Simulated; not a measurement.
# TaN/AlN/RuAl: conductance against the thickness of the layer, part 5 of 7

Aim: the conductance of TaN/AlN/RuAl junctions as the barrier thickens. The lower electrode is TaN rock salt(001), the upper one RuAl B2(001); the barrier is AlN zinc blende(001) (N and Al faces). In the first transport cell, after relaxation, the nearest pair of electrode and barrier is Ta–N at 2.21 Å, at a slant, at the lower face and Al–Al at 2.85 Å, at a slant, at the upper one. All share a net of side 3.118 Å, which strains the lower electrode by -0.2 %, the upper one by +3.9 % and the barrier by +0.2 %, against typed lattice constants near PBE's. The first steps treat the bulk electrodes alone.

PBE DFT, plane waves, PAW files (the session's first sound run).

So far, transmission at the Fermi level (a spin, zone mean): step 5 (transmission over a wide range of energy) 5.0e-4; step 6 (43 atoms, atomic planes in the barrier 4, gap between the …) 0.0204; step 7 (45 atoms, atomic planes in the barrier 6, gap between the …) 0.00884. Also channels of the lower lead: step 5 1.94.

### Step 8. Conductance, 47 atoms

Level of this step: PBE DFT, plane waves, PAW files; ballistic transmission by layer matching between semi-infinite leads.

System of this step: TaN/AlN/RuAl. The cell holds 47 atoms: 16 N, 12 Ta, 12 Al and 7 Ru. Cell: a = 3.118 Å, b = 3.118 Å, c = 69.899 Å, α = 90.0°, β = 90.0°, γ = 90.0°. Regions: left electrode, 24 atoms (12 N and 12 Ta); barrier, 8 atoms (4 N and 4 Al); right electrode, 15 atoms (8 Al and 7 Ru). Vacuum lies along c.

Barrier layers are added or taken out in the middle, and the relaxed faces stay.

Contents of input.yaml:

```yaml
crystal:
  lattice:
    - [3.118, 0.0, 0.0]
    - [0.0, 3.118, 0.0]
    - [0.0, 0.0, 69.8987854963]
  atoms:
    - { symbol: "N", position: [0.5, 0.5, 0.1001448015] }
    - { symbol: Ta, position: [0.0, 0.0, 0.1001448015] }
    - { symbol: "N", position: [0.0, 0.0, 0.1317746462] }
    - { symbol: Ta, position: [0.5, 0.5, 0.1317746462] }
    - { symbol: "N", position: [0.5, 0.5, 0.1634044909] }
    - { symbol: Ta, position: [0.0, 0.0, 0.1634044909] }
    - { symbol: "N", position: [0.0, 0.0, 0.1950343355] }
    - { symbol: Ta, position: [0.5, 0.5, 0.1950343355] }
    - { symbol: "N", position: [0.5, 0.5, 0.2266641802] }
    - { symbol: Ta, position: [0.0, 0.0, 0.2266641802] }
    - { symbol: "N", position: [0.0, 0.0, 0.2582940249] }
    - { symbol: Ta, position: [0.5, 0.5, 0.2582940249] }
    - { symbol: "N", position: [0.5, 0.5, 0.2899238696] }
    - { symbol: Ta, position: [0.0, 0.0, 0.2899238696] }
    - { symbol: "N", position: [0.0, 0.0, 0.3215537143] }
    - { symbol: Ta, position: [0.5, 0.5, 0.3215537143] }
    - { symbol: "N", position: [0.5, 0.5, 0.3531835589] }
    - { symbol: Ta, position: [0.0, 0.0, 0.3531835589] }
    - { symbol: "N", position: [0.0, 0.0, 0.3848134036] }
    - { symbol: Ta, position: [0.5, 0.5, 0.3848134036] }
    - { symbol: "N", position: [0.5, 0.5, 0.4164432483] }
    - { symbol: Ta, position: [0.0, 0.0, 0.4164432483] }
    - { symbol: "N", position: [0.0, 0.0, 0.4446698744] }
    - { symbol: Ta, position: [0.5, 0.5, 0.4530261403] }
    - { symbol: "N", position: [0.5, 0.0, 0.4754605277] }
    - { symbol: Al, position: [0.5, 0.5, 0.4920373292] }
    - { symbol: "N", position: [0.0, 0.5, 0.5078540579] }
    - { symbol: Al, position: [0.0, 0.0, 0.5234551914] }
    - { symbol: "N", position: [0.5, 0.0, 0.5392891099] }
    - { symbol: Al, position: [0.5, 0.5, 0.5549314065] }
    - { symbol: "N", position: [0.0, 0.5, 0.5706245715] }
    - { symbol: Al, position: [0.0, 0.0, 0.5869670503] }
    - { symbol: Al, position: [0.5, 0.5, 0.6127051921] }
    - { symbol: Ru, position: [0.0, 0.0, 0.6290975407] }
    - { symbol: Al, position: [0.5, 0.5, 0.6499250528] }
    - { symbol: Ru, position: [0.0, 0.0, 0.6707525649] }
    - { symbol: Al, position: [0.5, 0.5, 0.6915800771] }
    - { symbol: Ru, position: [0.0, 0.0, 0.7124075892] }
    - { symbol: Al, position: [0.5, 0.5, 0.7332351014] }
    - { symbol: Ru, position: [0.0, 0.0, 0.7540626135] }
    - { symbol: Al, position: [0.5, 0.5, 0.7748901256] }
    - { symbol: Ru, position: [0.0, 0.0, 0.7957176378] }
    - { symbol: Al, position: [0.5, 0.5, 0.8165451499] }
    - { symbol: Ru, position: [0.0, 0.0, 0.8373726621] }
    - { symbol: Al, position: [0.5, 0.5, 0.8582001742] }
    - { symbol: Ru, position: [0.0, 0.0, 0.8790276863] }
    - { symbol: Al, position: [0.5, 0.5, 0.8998551985] }
kpoints:
  mp_grid: { grid: [10, 10, 1] }
scf:
  occupations: { method: fermi_dirac, width: 0.1 }
  max_iter: 150
hamiltonian:
  xc: pbe
output:
  transmission:
    kmesh: [26, 26]
    e_range: [-0.26, 0.27]
    de: 0.0375
    leads: [[10, 12], [39, 41]]
```

Launch:

```
$ dft run input.yaml --threads 4 --pin off --max-ram 12288MiB --backend cpu --events-out ev --progress --plain --runs-dir out
```

Numbers of over 12 decimals in the logs are rounded to 6 here.

Log:

```text
[...]
Crystal: 47 atoms, lattice volume = 679.551 Å³
Basis set: ecut = 420 eV, 13385 PW (Γ)
Bands: 239, of which v1, the nominal top of the filled ones, is band 192 counted from 1 (191 counted from 0)
Symmetry: 4 space group operations
[...]
k-points: 36 of 100
[...]
channels       : 1.804734e0 a spin
[...]
slowest decay  : 0.0035 /Å at (0.4231, 0.3462)
[...]
filled         : 37.4 meV over the level at which it is neutral
    channels       : 1.579882e0 a spin
[...]
slowest decay  : 0.0944 /Å at (0.1923, 0.1923)
  junction   : crystal 0 to crystal 1, 18.46 to 51.22 Å
    transmission   : 1.587083e-3 a spin
[...]
resistance     : 1.3463e0 Ω µm² beyond half of each lead's own
[key lines of the parts left out:]
SCF converged after 11 iterations
Free energy (F): -172967.203640 eV
Fermi energy:    13.295811 eV
```

The job ended after 15 min (4 threads of Arm Neoverse V2, shared host; peak memory 5.9 GiB).

G = 7.4e11 S/m² (1/G = 1.35 Ω µm²), 0.18 times the step before of this kind. The largest error estimate is 47 %, from the mesh across the current. In the worse lead the potential repeats within 9.2 meV, which the program lets pass, though it still puts 21 % of error on the junction's conductance through them.

### Step 9. Conductance, 49 atoms

System of this step: TaN/AlN/RuAl. The cell holds 49 atoms: 17 N, 12 Ta, 13 Al and 7 Ru. Cell: a = 3.118 Å, b = 3.118 Å, c = 72.099 Å, α = 90.0°, β = 90.0°, γ = 90.0°. Regions: left electrode, 24 atoms (12 N and 12 Ta); barrier, 10 atoms (5 N and 5 Al); right electrode, 15 atoms (8 Al and 7 Ru). Vacuum lies along c.

Barrier layers are added or taken out in the middle, and the relaxed faces stay.

Contents of input.yaml:

```yaml
crystal:
  lattice:
    - [3.118, 0.0, 0.0]
    - [0.0, 3.118, 0.0]
    - [0.0, 0.0, 72.0989347071]
  atoms:
    - { symbol: "N", position: [0.5, 0.5, 0.0970888131] }
    - { symbol: Ta, position: [0.0, 0.0, 0.0970888131] }
    - { symbol: "N", position: [0.0, 0.0, 0.1277534511] }
    - { symbol: Ta, position: [0.5, 0.5, 0.1277534511] }
    - { symbol: "N", position: [0.5, 0.5, 0.158418089] }
    - { symbol: Ta, position: [0.0, 0.0, 0.158418089] }
    - { symbol: "N", position: [0.0, 0.0, 0.189082727] }
    - { symbol: Ta, position: [0.5, 0.5, 0.189082727] }
    - { symbol: "N", position: [0.5, 0.5, 0.2197473649] }
    - { symbol: Ta, position: [0.0, 0.0, 0.2197473649] }
    - { symbol: "N", position: [0.0, 0.0, 0.2504120028] }
    - { symbol: Ta, position: [0.5, 0.5, 0.2504120028] }
    - { symbol: "N", position: [0.5, 0.5, 0.2810766408] }
    - { symbol: Ta, position: [0.0, 0.0, 0.2810766408] }
    - { symbol: "N", position: [0.0, 0.0, 0.3117412787] }
    - { symbol: Ta, position: [0.5, 0.5, 0.3117412787] }
    - { symbol: "N", position: [0.5, 0.5, 0.3424059166] }
    - { symbol: Ta, position: [0.0, 0.0, 0.3424059166] }
    - { symbol: "N", position: [0.0, 0.0, 0.3730705546] }
    - { symbol: Ta, position: [0.5, 0.5, 0.3730705546] }
    - { symbol: "N", position: [0.5, 0.5, 0.4037351925] }
    - { symbol: Ta, position: [0.0, 0.0, 0.4037351925] }
    - { symbol: "N", position: [0.0, 0.0, 0.4311004635] }
    - { symbol: Ta, position: [0.5, 0.5, 0.4392017321] }
    - { symbol: "N", position: [0.5, 0.0, 0.4609515185] }
    - { symbol: Al, position: [0.5, 0.5, 0.4770224674] }
    - { symbol: "N", position: [0.0, 0.5, 0.4923565376] }
    - { symbol: Al, position: [0.0, 0.0, 0.5074815916] }
    - { symbol: "N", position: [0.5, 0.0, 0.5228323271] }
    - { symbol: Al, position: [0.5, 0.5, 0.5379972881] }
    - { symbol: "N", position: [0.0, 0.5, 0.5533480236] }
    - { symbol: Al, position: [0.0, 0.0, 0.5685129847] }
    - { symbol: "N", position: [0.5, 0.0, 0.5837272617] }
    - { symbol: Al, position: [0.5, 0.5, 0.5995710384] }
    - { symbol: Al, position: [0.0, 0.0, 0.624523763] }
    - { symbol: Ru, position: [0.5, 0.5, 0.6404158876] }
    - { symbol: Al, position: [0.0, 0.0, 0.6606078337] }
    - { symbol: Ru, position: [0.5, 0.5, 0.6807997798] }
    - { symbol: Al, position: [0.0, 0.0, 0.7009917259] }
    - { symbol: Ru, position: [0.5, 0.5, 0.721183672] }
    - { symbol: Al, position: [0.0, 0.0, 0.7413756181] }
    - { symbol: Ru, position: [0.5, 0.5, 0.7615675642] }
    - { symbol: Al, position: [0.0, 0.0, 0.7817595103] }
    - { symbol: Ru, position: [0.5, 0.5, 0.8019514564] }
    - { symbol: Al, position: [0.0, 0.0, 0.8221434025] }
    - { symbol: Ru, position: [0.5, 0.5, 0.8423353486] }
    - { symbol: Al, position: [0.0, 0.0, 0.8625272947] }
    - { symbol: Ru, position: [0.5, 0.5, 0.8827192408] }
    - { symbol: Al, position: [0.0, 0.0, 0.9029111869] }
kpoints:
  mp_grid: { grid: [10, 10, 1] }
scf:
  occupations: { method: fermi_dirac, width: 0.1 }
  max_iter: 150
hamiltonian:
  xc: pbe
output:
  transmission:
    kmesh: [26, 26]
    e_range: [-0.26, 0.27]
    de: 0.0375
    leads: [[10, 12], [41, 43]]
```

Log:

```text
Engine: dft, aarch64-unknown-linux-gnu
Pseudopotentials: kind: paw
Pseudopotential: N, paw, valence charge 5, recommended cutoff 420 eV (normal), N.paw
Pseudopotential: Ta, paw, valence charge 13, recommended cutoff 420 eV (normal), Ta.paw
Pseudopotential: Al, paw, valence charge 3, recommended cutoff 420 eV (normal), Al.paw
Pseudopotential: Ru, paw, valence charge 16, recommended cutoff 420 eV (normal), Ru.paw
Functional definition: PBE
  parameter kappa = 0.804
  parameter beta = 0.066725
  exchange = pbe_x(kappa = kappa, mu = beta*pi^2/3)
  correlation = pbe_c(beta = beta)
Crystal: 49 atoms, lattice volume = 700.940 Å³
Basis set: ecut = 420 eV, 13785 PW (Γ)
Bands: 245, of which v1, the nominal top of the filled ones, is band 196 counted from 1 (195 counted from 0)
Symmetry: 4 space group operations
Space group: Pmm2 (ITA 25), of the structure as read, at distance tolerance 8.9e-5 Å
k-points: 36 of 100
Non-local potential: N, projectors of the file, l = 0: 2, l = 1: 2, l = 2: 1
Non-local potential: Ta, projectors of the file, l = 0: 3, l = 1: 2, l = 2: 2, l = 3: 1
Non-local potential: Al, projectors of the file, l = 0: 2, l = 1: 2, l = 2: 1
Non-local potential: Ru, projectors of the file, l = 0: 3, l = 1: 2, l = 2: 2, l = 3: 1
PAW form: soft (Blöchl's): semilocal exchange-correlation on the pseudo side does not see the compensation charge
PAW one-centre angular grid: N, 110 points (default); XC on 64 Gauss nodes
PAW one-centre angular grid: Ta, 590 points (default); XC on 64 Gauss nodes
PAW one-centre angular grid: Al, 110 points (default); XC on 64 Gauss nodes
PAW one-centre angular grid: Ru, 590 points (default); XC on 64 Gauss nodes
Initial density: superposition of atomic densities (neutral atoms: chi_scale 0, normalization atom), corrected by the library's trained network
Initial wavefunctions: pseudopotential atomic-orbital guess
Functional: x = pbe(κ = 0.804, μ = 0.219515), c = pbe(β = 0.066725)
SCF iter   1: F=—  HF=-173891.505732 eV  |F-HF|=—  |Δ(HF+E_count)|=         —  Δρ=6.33e-3  dr2=1.77e1  ethr=1.77e-3  ⟨swp⟩=8.7  Hψ=40859  notcnv=0  defer=74
preconditioner: auto → LDOS  [metal: Δε(μ)=0.001 eV  Ē_g=8.122 eV  σ=0.100 eV  W_gap=0.00  n_scr=188 (ndim 8)  ℏωp=21.7 eV  f_vac=0.150  D(μ)=22.15/eV (n_scr^D=170)  β→1.0]
SCF iter   2: F=—  HF=-173891.425800 eV  |F-HF|=—  |Δ(HF+E_count)|=   7.99e-2  Δρ=2.34e-3  dr2=5.21e-1  ethr=1.77e-3  ⟨swp⟩=2.6  Hψ=10547  notcnv=0  defer=98
SCF iter   3: F=—  HF=-173891.435961 eV  |F-HF|=—  |Δ(HF+E_count)|=   1.02e-2  Δρ=2.52e-3  dr2=1.22e-1  ethr=1.33e-4  ⟨swp⟩=3.3  Hψ=18662  notcnv=0  defer=115
SCF iter   4: F=—  HF=-173891.414027 eV  |F-HF|=—  |Δ(HF+E_count)|=   2.19e-2  Δρ=8.38e-4  dr2=1.05e-2  ethr=3.11e-5  ⟨swp⟩=2.9  Hψ=14632  notcnv=0  defer=94
SCF iter   5: F=—  HF=-173891.412819 eV  |F-HF|=—  |Δ(HF+E_count)|=   1.21e-3  Δρ=2.00e-4  dr2=1.41e-3  ethr=2.67e-6  ⟨swp⟩=3.0  Hψ=14778  notcnv=0  defer=89
SCF iter   6: F=—  HF=-173891.412729 eV  |F-HF|=—  |Δ(HF+E_count)|=   8.97e-5  Δρ=7.53e-5  dr2=2.90e-4  ethr=3.60e-7  ⟨swp⟩=2.4  Hψ=12369  notcnv=0  defer=89
SCF iter   7: F=—  HF=-173891.412726 eV  |F-HF|=—  |Δ(HF+E_count)|=   3.22e-6  Δρ=3.33e-5  dr2=5.09e-5  ethr=7.39e-8  ⟨swp⟩=2.2  Hψ=11808  notcnv=0  defer=89
SCF iter   8: F=—  HF=-173891.413948 eV  |F-HF|=—  |Δ(HF+E_count)|=   1.22e-3  Δρ=1.23e-5  dr2=3.73e-6  ethr=1.30e-8  ⟨swp⟩=2.1  Hψ=12220  notcnv=0  defer=90
SCF iter   9: F=—  HF=-173891.413948 eV  |F-HF|=—  |Δ(HF+E_count)|=   6.29e-7  Δρ=6.54e-6  dr2=8.12e-7  ethr=9.53e-10  ⟨swp⟩=2.8  Hψ=13828  notcnv=0  defer=90
SCF iter  10: F=—  HF=-173891.413948 eV  |F-HF|=—  |Δ(HF+E_count)|=   1.22e-8  Δρ=2.74e-6  dr2=3.41e-7  ethr=2.07e-10  ⟨swp⟩=2.7  Hψ=13654  notcnv=0  defer=90
SCF iter  11: F=—  HF=-173891.413948 eV  |F-HF|=—  |Δ(HF+E_count)|=   1.78e-8  Δρ=1.44e-6  dr2=1.44e-7  ethr=8.71e-11  ⟨swp⟩=2.2  Hψ=12678  notcnv=0  defer=90
SCF iter  12: F=-173891.413948 eV  HF=-173891.413948 eV  |F-HF|=3.32e-8  |Δ(HF+E_count)|=   6.64e-9  Δρ=9.33e-7  dr2=3.79e-8  ethr=2.55e-11  ⟨swp⟩=14.7  Hψ=22727  notcnv=0
SCF 1 converged in 12 iterations: F = -173891.413948 eV  dr2 = 3.79e-8
[...]
transmission: 1255 of 12544 steps passed
transmission: 2509 of 12544 steps passed
[...]
transmission: 8781 of 12544 steps passed
WARN: the run was ended behind the SCF: a stop after 9536 completed steps of the transmission. The result of record stands; what else was asked for is given out only as far as it was finished by then, or is formed of that. The run will not end as completed
SCF converged after 12 iterations
Free energy (F): -173891.413948 eV
Harris-Foulkes:  -173891.413948 eV  (|F-HF|=3.32e-8)
Internal energy: -173890.672215 eV  (E = F + TS)
E sigma→0 (E₀):  -173891.043082 eV
Entropy (-TS):   -0.741733 eV (-15.137 meV/atom)
Fermi energy:    13.167096 eV
--- Per-component energies (eV) ---
  E_band       = -3321.119389
  E_kinetic    = 10585.112337
  E_local      = -531610.692060  (includes V_loc(G=0)·N_el)
  E_nonlocal   = 3484.269996
  E_hartree    = 261672.466375
  E_xc         = -5517.195545
  E_vxc        = -5830.515481  (∫ρ·V_xc dr)
  E_paw        = -133233.876667  (= ΣΔE_a)
  E_vpaw       = -3294.194743  (= ΣTr[D̂ρ^β])
  E_aug_tail   = 0.001316  (compensation charges beyond the density's cutoff)
  E_ewald      = 220729.242032
  E_smearing   = -0.741733  (= −TS)
  E_closure    = -0.000000  (closes the sum)
  Σ components = -173891.413948   (vs F -173891.413948, Δ=0.00e0)
--- Band table (eV; the first three rows and the last of 36) ---
  k-point 0: bands = [... 192 lower, 12.4986, 12.5984, 12.5985, 12.6956, 12.9416, 12.9430, 12.9713, 12.9831, ... 45 higher]
  k-point 1: bands = [... 192 lower, 12.4971, 12.5135, 12.5207, 12.7559, 12.7636, 12.7937, 12.8434, 12.9123, ... 45 higher]
  k-point 2: bands = [... 192 lower, 12.3525, 12.3585, 12.4009, 12.4907, 12.5886, 12.5938, 12.6807, 12.6856, ... 45 higher]
  k-point 35: bands = [... 192 lower, 13.7368, 13.8713, 13.8796, 14.0737, 14.1583, 14.1837, 14.2434, 14.2471, ... 45 higher]
Error: SIGTERM received: cancelled by the caller after 9536 completed steps of the transmission, in an analysis behind the self-consistent cycle: that cycle's result was reported, and what else the deck asks for behind it is given out only as far as it was finished by then, or is formed of that: a resume of the run directory makes the rest
```

Wall time 15 min (4 threads); peak memory 6.2 GiB.

The run was cut off at the time limit after its SCF cycle had converged; no result of it is taken.

The program's message: “Error: SIGTERM received: cancelled by the caller after 9536 completed steps of the transmission, in an analysis behind the self-consistent cycle: that cycle's result was reported, and what else the de …”

[end of part 5 of 7]

[Logs are printed without paths, hosts, clocks, repeated set-up lines and the standing remarks that a program may print on its own settings, such as how far it seeks lower states.]

[Hosts, paths, dates, database ids (printed as entryN), source tags and the programs' standing remarks are cut or masked in the printed files.]
